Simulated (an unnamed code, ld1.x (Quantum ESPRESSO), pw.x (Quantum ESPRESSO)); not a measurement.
**strontium (Sr): does the PAW potential hold in the solid?**

- Element: strontium
- Generator: ld1.x (Quantum ESPRESSO) 7.5
- Type: PAW
- Functional: PBE
- Relativity: scalar-relativistic
- Frozen core: [Ar] 3d10
- Valence charge: 10
- Reference configuration: 4s2 4p6 4d0 5s2 5p0
- Partial waves: 4s (bound): rcut 2.05, rcutus 2.75 bohr; 5s (bound): rcut 2.05, rcutus 2.75 bohr; 4p (bound): rcut 2.50, rcutus 3.40 bohr; 5p (bound, empty): rcut 2.50, rcutus 3.40 bohr; 4d (bound, empty): rcut 3.00, rcutus 3.75 bohr; 4d channel at 0.2 Ry: rcut 3.00, rcutus 3.75 bohr
- Local potential: all-electron potential smoothed inside 3.10 bohr (lloc = -1)
- Core correction: Bessel-smoothed model core inside 1.80 bohr
- Augmentation charge: PSQ, inside the norm-conserving radii

Crystal test: fcc Sr in pw.x 7.5, no spin, 10³ k-points, Fermi–Dirac smearing 0.01 Ry, cutoffs 40/320 Ry. The reference is all-electron LAPW (unnamed code) with the same functional, mesh and smearing; V0 and B0 come from Birch–Murnaghan fits to the pressures at five volumes. Errors are pseudo minus all-electron; Δ is the rms difference of the E(V) curves that follow from these fits, minima aligned, over ±6 % about the mean V0. Mesh and smearing are coarse, so the numbers serve the comparison and aren't converged zero-temperature values; the lattice is a test structure that the element need not adopt.

```
V (Å³/atom)  P all-electron (GPa)  P pseudo (GPa)
     52.388                  0.67            0.49
     53.766                  0.32            0.16
     55.145                  0.01           -0.14
     56.524                 -0.28           -0.41
     57.902                 -0.53           -0.66
```

All-electron: a0 = 6.043 Å (V0 = 55.17 Å³/atom), B0 = 11.8 GPa.

Pseudopotential: mean pressure error (GPa): -0.15; a0 (Å): 6.018; a0 error (%): -0.42; B0 error (%): +0.3; Δ (meV/atom): 1.8. Atomic configuration tests: test run stopped at test 1 of 7 (negative rho).

**Question.** At the middle volume, how do free energy and pressure move when the wave cutoff is lowered (ecutrho held at 320 Ry)?

**Answer.**

| cutoff (Ry) | shift of F (meV/atom) | shift of P (GPa) |
| --- | --- | --- |
| 18 | +11.3 | -0.10 |
| 24 | +2.7 | -0.02 |
| 32 | +0.5 | -0.00 |

Input at the middle volume:

```
&control
  calculation='scf', prefix='x', pseudo_dir='./', outdir='./tmp', tstress=.true., disk_io='none'
/
&system
  ibrav=0, nat=1, ntyp=1, ecutwfc=40, ecutrho=320, nbnd=12,
  occupations='smearing', smearing='fd', degauss=0.01
/
&electrons
  conv_thr=1e-09, mixing_beta=0.4, electron_maxstep=70
/
ATOMIC_SPECIES
Sr 1.0 Sr.UPF
CELL_PARAMETERS angstrom
  0.00000000 3.02105558 3.02105558
  3.02105558 0.00000000 3.02105558
  3.02105558 3.02105558 0.00000000
ATOMIC_POSITIONS crystal
Sr 0.0000 0.0000 0.0000
K_POINTS automatic
10 10 10 0 0 0
```

```bash
pw.x < Sr.scf.in > Sr.scf.out
```

Lines of the output:

```
Message from routine setup:
     using ibrav=0 with symmetry is DISCOURAGED, use correct ibrav instead
     lattice parameter (alat)  =       8.0737  a.u.
     unit-cell volume          =     372.1369 (a.u.)^3
     number of electrons       =        10.00
     number of Kohn-Sham states=           12
     kinetic-energy cutoff     =      40.0000  Ry
     charge density cutoff     =     320.0000  Ry
     scf convergence threshold =      1.0E-09
     Exchange-correlation= SLA  PW   PBX  PBC
     number of k points=    47  Fermi-Dirac smearing, width (Ry)=  0.0100
     iteration #  1     ecut=    40.00 Ry     beta= 0.40
     total energy              =    -260.25327826 Ry
     estimated scf accuracy    <       0.03082426 Ry
     iteration #  2     ecut=    40.00 Ry     beta= 0.40
     total energy              =    -260.25308491 Ry
     estimated scf accuracy    <       0.00713490 Ry
     iteration #  3     ecut=    40.00 Ry     beta= 0.40
     total energy              =    -260.25378506 Ry
     estimated scf accuracy    <       0.00003855 Ry
     iteration #  4     ecut=    40.00 Ry     beta= 0.40
     total energy              =    -260.25385682 Ry
     estimated scf accuracy    <       0.00003174 Ry
     iteration #  5     ecut=    40.00 Ry     beta= 0.40
     total energy              =    -260.25386951 Ry
     estimated scf accuracy    <       0.00000945 Ry
     iteration #  6     ecut=    40.00 Ry     beta= 0.40
     total energy              =    -260.25387774 Ry
     estimated scf accuracy    <       0.00000318 Ry
     iteration #  7     ecut=    40.00 Ry     beta= 0.40
     total energy              =    -260.25387878 Ry
     estimated scf accuracy    <       0.00000004 Ry
     iteration #  8     ecut=    40.00 Ry     beta= 0.40
     total energy              =    -260.25387900 Ry
     estimated scf accuracy    <          6.2E-09 Ry
     iteration #  9     ecut=    40.00 Ry     beta= 0.40
     total energy              =    -260.25387901 Ry
     estimated scf accuracy    <       0.00000016 Ry
     iteration # 10     ecut=    40.00 Ry     beta= 0.40
     the Fermi energy is     4.9637 ev
!    total energy              =    -260.25387909 Ry
     estimated scf accuracy    <          4.3E-10 Ry
     smearing contrib. (-TS)   =      -0.00581666 Ry
     The total energy is F=E-TS. E is the sum of the following terms:
     one-electron contribution =     -24.05972815 Ry
     hartree contribution      =      14.64556911 Ry
     xc contribution           =      -9.11889343 Ry
     ewald contribution        =     -40.15491375 Ry
     one-center paw contrib.   =    -201.56009622 Ry
     convergence has been achieved in  10 iterations
          total   stress  (Ry/bohr**3)                   (kbar)     P=       -1.41
     Message from routine punch:
     Nothing written, as per user request (disk_io='none')
```

The run at the middle volume (47 k-points, 10 iterations) took about 26 s on one core of a shared host (Neoverse-V1, 32 threads, 247 GiB, load 40).
